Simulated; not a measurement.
Method: DFT PBE, scalar-relativistic, plane waves, PAW. All cells share a 420 eV cutoff and Γ-centred k meshes spaced about 0.3 Å⁻¹ or finer (0.25 for metals, 2π included). Collinear spin in cells that started with moments and kept them past the coarse steps, no spin elsewhere.

These are static total energies at zero pressure. All come from trial cells, and lower structures may exist.

Question: Which of these relaxed structures of Ta4NiO11 is the lowest in energy?
A.

```cif
data_structure
_symmetry_space_group_name_H-M 'Pmmm'
_symmetry_Int_Tables_number 47
_cell_length_a 3.8400
_cell_length_b 3.9160
_cell_length_c 13.4327
_cell_angle_alpha 90.000
_cell_angle_beta 90.000
_cell_angle_gamma 90.000
_cell_volume 201.99
loop_
_atom_site_label
_atom_site_type_symbol
_atom_site_symmetry_multiplicity
_atom_site_Wyckoff_symbol
_atom_site_fract_x
_atom_site_fract_y
_atom_site_fract_z
_atom_site_occupancy
Ta1 Ta 2 r 0.00000 0.50000 0.84544 1
Ta2 Ta 2 q 0.00000 0.00000 0.64283 1
Ni1 Ni 1 a 0.00000 0.00000 0.00000 1
O1 O 1 e 0.00000 0.50000 0.00000 1
O2 O 2 q 0.00000 0.00000 0.80442 1
O3 O 2 t 0.50000 0.50000 0.83861 1
O4 O 2 r 0.00000 0.50000 0.68205 1
O5 O 1 c 0.00000 0.00000 0.50000 1
O6 O 2 s 0.50000 0.00000 0.64458 1
O7 O 1 b 0.50000 0.00000 0.00000 1
```

B.

```cif
data_structure
_symmetry_space_group_name_H-M 'P-6'
_symmetry_Int_Tables_number 174
_cell_length_a 6.1715
_cell_length_b 6.1715
_cell_length_c 6.2183
_cell_angle_alpha 90.000
_cell_angle_beta 90.000
_cell_angle_gamma 120.000
_cell_volume 205.11
loop_
_atom_site_label
_atom_site_type_symbol
_atom_site_symmetry_multiplicity
_atom_site_Wyckoff_symbol
_atom_site_fract_x
_atom_site_fract_y
_atom_site_fract_z
_atom_site_occupancy
Ta1 Ta 3 j 0.02524 0.69171 0.00000 1
Ta2 Ta 1 f 0.66667 0.33333 0.50000 1
Ni1 Ni 1 b 0.00000 0.00000 0.50000 1
O1 O 6 l 0.91532 0.62663 0.30970 1
O2 O 1 c 0.33333 0.66667 0.00000 1
O3 O 1 a 0.00000 0.00000 0.00000 1
O4 O 3 j 0.39484 0.05192 0.00000 1
```

C.

```cif
data_structure
_symmetry_space_group_name_H-M 'Cmmm'
_symmetry_Int_Tables_number 65
_cell_length_a 3.9099
_cell_length_b 29.6595
_cell_length_c 3.8859
_cell_angle_alpha 90.000
_cell_angle_beta 90.000
_cell_angle_gamma 90.000
_cell_volume 450.63
loop_
_atom_site_label
_atom_site_type_symbol
_atom_site_symmetry_multiplicity
_atom_site_Wyckoff_symbol
_atom_site_fract_x
_atom_site_fract_y
_atom_site_fract_z
_atom_site_occupancy
Ta1 Ta 4 i 0.50000 0.29563 0.00000 1
Ta2 Ta 4 i 0.00000 0.07549 0.00000 1
Ni1 Ni 2 b 0.50000 0.00000 0.00000 1
O1 O 4 i 0.50000 0.36013 0.00000 1
O2 O 4 i 0.00000 0.27893 0.00000 1
O3 O 4 i 0.50000 0.06355 0.00000 1
O4 O 2 a 0.00000 0.00000 0.00000 1
O5 O 4 j 0.00000 0.07210 0.50000 1
O6 O 4 j 0.00000 0.20564 0.50000 1
```

Answer: C. It has space group Cmmm (No. 65); the next, A, with space group Pmmm (No. 47), lies 159 meV/atom higher. Largest moments: C 0.6 μB, A 0.7 μB, B 1.5 μB. Counting O atoms around Ni and Ta (those within 1.25 times the shortest such distance or 1.15 times the sum of covalent radii; a plus sign parts nearer from farther groups), the lowest has Ta 5+1, Ni 4 and the next has Ta 6, Ni 4.

Spin–orbit coupling, which can matter for Ta, is left out. In such compounds of Ni a zero gap at this level may well be an artefact, since no Hubbard U is applied. The magnetic state reached may not be the lowest. Cells relaxed within their symmetry can be saddle points. Some candidate types were left out of the draw beforehand, so a known form may be missing.

Time and hardware: 6 of the runs behind this (PBE cell relaxation; inputs of 16 atoms) took 75 s to 44 min of wall time each (median 11 min), on one thread of Intel Xeon Platinum 8375C (Ice Lake). Launch command: `dft run input.yaml --threads 1 --pin off --max-ram 2816MiB --backend cpu --events-out ev --progress --plain --runs-dir out`. The hosts were shared, so the times are rough. The program was a development build.
